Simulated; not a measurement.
The system is CuO.

```
Cu O
1.0
     3.17953    0.00000    0.00000
    -1.58977    2.75356    0.00000
     0.00000    0.00000    4.43149
Cu O
2 2
Direct
  0.00000 0.00000 0.00000
  0.00000 0.00000 0.50000
  0.33333 0.66667 0.25000
  0.66667 0.33333 0.75000
```

Measurements of this composition are mostly on another form, of space group No. 15.

Program: an electronic-structure code. Alike in all runs: potentials or basis built-in PAW; no spin polarisation; cell as given; k mesh 10 × 10 × 6; cutoff (eV) 420; smearing fermi-dirac 0.05 eV.

Q: Order these runs on this cell by their pressure, lowest first.
A. level PBEsol; points for each segment of the path 14
B. level PBE
C. level LDA+U; U Cu d U = 6 eV; hubbard projectors ortho-atomic (the default); double counting fll (the default)
D. level LDA+U; U Cu d U = 8 eV; hubbard projectors ortho-atomic (the default); double counting fll (the default)
E. level LDA+U; U Cu d U = 3 eV; hubbard projectors ortho-atomic (the default); double counting fll (the default)

A: E (-8.5 GPa), C (-6.5 GPa), D (-4.7 GPa), A (-2.7 GPa), B (6.2 GPa).

Caveats: the run has no spin polarisation; the PAW data sets come from PBE, with cores solved anew for the run's functional, which leaves a small shift of forces and pressure (some runs); U without spin polarisation on a metal has little footing (some runs).

Not every run made on this cell is shown here.

Time and hardware: 5 timed runs behind this (inputs of 4 atoms) took 1.4 to 7.2 s of wall time each (median 6.8 s), on 2 threads of various Arm Neoverse and Intel Xeon processors. For example: PBE single point, 1.4 s; PBEsol band structure, 6.5 s. This isn't a like-for-like benchmark. The hosts were shared, and the program was a development build.
